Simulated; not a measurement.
**Structure search for Al₂RuN₃**

All numbers below come from DFT PBE, scalar-relativistic, plane waves, PAW. Settings: cutoff 420 eV, Γ-centred meshes spaced at most about 0.3 Å⁻¹, and about 0.25 Å⁻¹ or finer for metals (2π included), Gaussian smearing. Spin is collinear in cells that carry moments; the others ran without spin or lost their moments.

Formation energies are uncorrected and refer to the elements' standard structures at the same level (N₂ as a molecule).

These are static total energies at zero pressure. The comparison covers the computed candidates alone. The k mesh leaves some 4 meV/atom of noise in the energy of each metallic cell. No dispersion correction is applied, so the spacing and binding between layers, chains or molecules are poorly described (P-4m2), and this can change margins and order among such cells. Another magnetic order may lie lower.

Invented guesses were relaxed alike, and ends that match in structure, energy and magnetic state were merged. ΔE counts from the first row. Coordination counts N atoms around Al and Ru (those within 1.25 times the shortest such distance or 1.15 times the sum of covalent radii, 1.27 where that leaves under three; a plus sign parts nearer from farther groups; the shortest distance is added where it exceeds 1.18 times the sum of covalent radii; a slash parts the counts of unlike sites). The ends were matched against large subsets of the Crystallography Open Database and the Materials Project, so a missing match doesn't prove that a structure is unreported.

| # | reached from | type and space group | atoms | Å³/atom | coordination | ΔE (meV/atom) | gap on mesh (eV) | moments | in databases |
| --- | --- | --- | --- | --- | --- | --- | --- | --- | --- |
| 1 | a relaxed cell, shaken at random and relaxed again | P1 (No. 1) | 12 | 12.2 | Al 3/4, Ru 4/3+2 | 0 | 0.00 | none | no match |
| 2 | Hf2CuSb3 type (P-4m2) | P-4m2 (No. 115) | 6 | 12.2 | Al 5, Ru 4 | 6 | 0.00 | none | no match |
| 3 | Ta2MnV3 type (R-3m) | R-3m (No. 166) | 6 | 11.2 | Al 3, Ru 6 | 616 | 0.00 | none | no match |
| 4 | RbAu3Se2 type (P-3m1), changed on relaxing | P6/mmm (No. 191) | 6 | 10.1 | Al 6, Ru 12 from 2.9 Å | 783 | 0.00 | none | no match |
| 5 | random cell | P6/mmm (No. 191) | 6 | 15.9 | Al 3, Ru 6 from 3.0 Å | 1278 | 0.00 | parallel, 2.5 μB | no match |

The first two are tied within the noise. The first: Space group P1 (No. 1), triclinic, a = 3.137 Å, b = 5.523 Å, c = 8.964 Å, α = 83.6°, β = 80.2°, γ = 74.0°. Around Al on its first site lie 4 N at 1.87–1.89 Å and 2 Ru at 2.84–2.88 Å; Al on its second site is surrounded by 4 N at 1.87–1.91 Å and 1 Ru at 2.75 Å; around Al on its third site lie 4 N at 1.84–1.91 Å and 2 Ru at 2.78–2.80 Å; Ru on its first site has 2 N at 2.08–2.09 Å, 1 N at 2.23 Å, 2 N at 2.43 Å and 5 Al at 2.61–2.88 Å; N on its first site has 1 Ru at 1.85 Å and 2 Al at 1.87 Å; 7 more sites not described. Its energy over the elements is −0.32 eV/atom. A negative formation energy is needed for stability but isn't enough: competing phases decide. An observed structure of this formula, if there is one, may be missing.

```xyz
12
Lattice="3.1374 0.0000 0.0000 1.5238 5.3086 0.0000 1.5211 0.5971 8.8138" Properties=species:S:1:pos:R:3 pbc="T T T"
Al    1.8123    2.7570    3.5685
Al    3.4225    1.4751    7.4423
Al    3.3696    4.8942    2.1417
Al    3.4389    4.2261    5.9427
Ru    3.4189    0.7106    4.7976
Ru    3.3389    4.6443    8.8093
N     3.6758    3.3219    7.5595
N     3.3766    2.9315    4.5967
N     1.8002    3.8740    2.0699
N     1.8500    0.7218    6.6564
N     3.3703    5.2828    0.2726
N     1.8426    0.8931    3.4326
```

The second: Space group P-4m2 (No. 115), tetragonal, a = 2.786 Å, c = 9.397 Å. Al is surrounded by 4 N at 1.97 Å and 1 N at 2.09 Å; Ru is surrounded by 4 N at 1.97 Å; N on a site of symmetry -4m2 has 4 Ru at 1.97 Å; N on a site of symmetry 2mm has 4 Al at 1.97 Å and 1 Al at 2.09 Å. Counting N atoms around Al and Ru, the first has Al 3/4, Ru 4/3+2 and the second has Al 5, Ru 4. Shaken at random and relaxed again, row 3 falls into row 1, 0.62 eV/atom lower, so it is a saddle point or a shallow minimum. Cells without such a test can be saddle points.
